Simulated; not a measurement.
A calculation with the unnamed code. Plane-wave DFT: an element X is put into a periodic supercell of the crystal below and the atoms relax. X is one of the candidates, and is told by the neutral defect's formation energy over the elements (uncorrected), its moments where the run had spin, and its relaxed neighbours, eight at most.

```
cell
1.0
     4.1140    0.0000    0.0000
     0.0000    4.1140    0.0000
     0.0000    0.0000    4.1140
Gd Pd
1 3
Direct
  0.0000 0.0000 0.0000
  0.0000 0.5000 0.5000
  0.5000 0.5000 0.0000
  0.5000 0.0000 0.5000
```

- host atoms in supercell: 16
- functional: r2SCAN
- wave cutoff: 500 eV
- k mesh: 4, 4, 4
- k shift: 0.5, 0.5, 0.5 mesh steps
- gaussian smearing: 0.05 eV
- start displacement: 0.03 angstrom
- electrons started on: no chosen atoms
- candidate elements: Sc, Sr, Ba, Eu, Yb, Lu
- found formation energy: 0.854 eV
- found moment change of cell: 0.64 muB
- found absolute moment of cell: 29.15 muB
- found largest move from host sites: 0.207 angstrom
- found added atom moment: 0.05 muB

```json
{"supercell vector": "A", "supercell times a (host cell vectors)": "-1", "supercell times b (host cell vectors)": "1", "supercell times c (host cell vectors)": "1"}
{"supercell vector": "B", "supercell times a (host cell vectors)": "1", "supercell times b (host cell vectors)": "-1", "supercell times c (host cell vectors)": "1"}
{"supercell vector": "C", "supercell times a (host cell vectors)": "1", "supercell times b (host cell vectors)": "1", "supercell times c (host cell vectors)": "-1"}
```

| change element | change kind | change place a (host cell vectors) | change place b (host cell vectors) | change place c (host cell vectors) |
| --- | --- | --- | --- | --- |
| X | on Pd | 1 | 0.5 | 0.5 |

```json
{"found neighbour element": "Pd", "found neighbour distance (angstrom)": "2.865"}
{"found neighbour element": "Pd", "found neighbour distance (angstrom)": "2.865"}
{"found neighbour element": "Pd", "found neighbour distance (angstrom)": "2.865"}
{"found neighbour element": "Pd", "found neighbour distance (angstrom)": "2.865"}
{"found neighbour element": "Pd", "found neighbour distance (angstrom)": "2.871"}
{"found neighbour element": "Pd", "found neighbour distance (angstrom)": "2.871"}
{"found neighbour element": "Pd", "found neighbour distance (angstrom)": "2.871"}
{"found neighbour element": "Pd", "found neighbour distance (angstrom)": "2.871"}
```

**Question.** Which element is X?

**Answer.** Lu.

Caveats: Gd without a U keeps its half-filled shell, but its 4f levels lie too near the Fermi level; open f or d shells may hold a state above the lowest; one random start near the defect, so other minima are possible; the supercell is small.

Wall times: r2SCAN cell relaxation (4 atoms), 29 s; r2SCAN single point (16 atoms), 65 s; r2SCAN relaxation (16 atoms), 20 min. They ran on 8 threads of Arm Neoverse V2. Launch command: `dft run input.yaml --threads 8 --pin off --max-ram 14336MiB --backend cpu --events-out ev --progress --plain --runs-dir out`. Each time covers all that its run computed. The machines were shared with other jobs. The program was a development build.
